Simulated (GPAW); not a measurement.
Write an ASE script for GPAW 26.7.0 that does the following.

* Task: relaxation of cell and atoms
* Functional: RPBE
* Potentials or basis: the program's PAW data sets (release 1.2.1) made for this functional
* Cutoff: 600 eV
* Basis: pw
* k mesh: 8 × 8 × 8
* Occupations: fermi-dirac, width 0.05 eV
* Spin: no spin polarisation
* Maxiter: 150
* Optimizer: BFGS
* Fmax: 0.02 eV/Å
* Max steps: 60

The structure of Nb lies in POSCAR:

```
Nb
1.0
    2.7196400000      0.0000000000      0.0000000000
    0.0000000000      2.7196400000      0.0000000000
    0.0000000000      0.0000000000      2.7196400000
Nb
1
Direct
    0.5000000000      0.5000000000      0.5000000000
```

The cell was built by a generator and needn't be a form met in nature.

One way to write it, as run:

run.py

```python
from ase.filters import FrechetCellFilter
from ase.io import read, write
from ase.optimize import BFGS
from gpaw import GPAW, PW

atoms = read('POSCAR')

calc = GPAW(mode=PW(600),
            xc='RPBE',
            kpts={'size': (8, 8, 8), 'gamma': True},
            occupations={'name': 'fermi-dirac', 'width': 0.05},
            nbands=15,
            convergence={'density': 1e-05, 'energy': 1e-05},
            maxiter=150,
            txt='gpaw.txt')
atoms.calc = calc
opt = BFGS(FrechetCellFilter(atoms), trajectory='relax.traj', logfile='-')
done = opt.run(fmax=0.02, steps=60)
calc.write('gs.gpw')
write('result.traj', atoms)
print('Converged:', done)
print('Cell:', atoms.cell.cellpar().round(4))
print('Volume:', round(atoms.get_volume(), 4))
print(atoms.get_scaled_positions().round(5))
```

Potentials or basis: the program's PAW data sets (release 1.2.1) made for this functional, pw.

The run is started by

```bash
$ OMP_NUM_THREADS=1 python run.py
```

It gave:

```
Relaxed volume                         : 20.17 Å³/atom
Relaxed cell                           : a = 2.722 Å, b = 2.722 Å, c = 2.722 Å, α = 90.00°, β = 90.00°, γ = 90.00°
Space group after relaxing (to 0.05 Å) : Pm-3m (No. 221)
Energy gained by relaxing              : 0.1 meV/atom
Ionic steps                            : 2
Pressure after relaxing                : 0.2 GPa
Band gap on the k mesh                 : none (metal or under the smearing width)
```

Caveat: the real-space grid changes only in steps as the cell moves.

Wall time 9.6 s on 1 thread of Arm Neoverse V1 (shared host), peak memory 0.14 GiB.
